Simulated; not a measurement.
**ThAs: reading a single point**

```xyz
2
Lattice="0.0000 2.9466 2.9466 2.9466 0.0000 2.9466 2.9466 2.9466 0.0000" Properties=species:S:1:pos:R:3 pbc="T T T"
Th    0.0000    0.0000    0.0000
As    2.9466    2.9466    2.9466
```

Method: PBE, no spin polarisation; PAW, plane waves to 420 eV, 10×10×10 Γ-centred mesh, fermi-dirac occupations (width 0.1 eV), atoms fixed.

(1) Are the atoms at rest?

(2) Metal or insulator?

(3) Which element gives electrons and which takes them?

(4) Is the cell too large or too small?

(5) Describe some of the short contacts.

Origin: a known structure type with other elements, at an estimated volume, so it need not be a known compound. Caveats: many states at the Fermi level without spin polarisation, so a magnetic state may lie lower.

## Answers

(1) The forces vanish by the symmetry of the sites.

(2) It is a metal, with about 1.3 states/eV a cell as the mean within 0.25 eV of the Fermi level, mostly Th d (50 %) and Th f (35 %).

(3) Bader charges in e: Th +1.68, As -1.68. In the mean Th gives up most and As takes most.

(4) The pressure is 6.8 GPa (compression positive), so with the atoms held at these fractions the cell would first expand.

(5) Th–As at 2.95 Å: least valence density 0.30 e/Å³ and ELF 0.27 there. Both are smooth PAW fields, read partly inside the augmentation spheres.

The run behind this (2 atoms in its input) took 10 s on one thread (processor not recorded). The program was a development build.
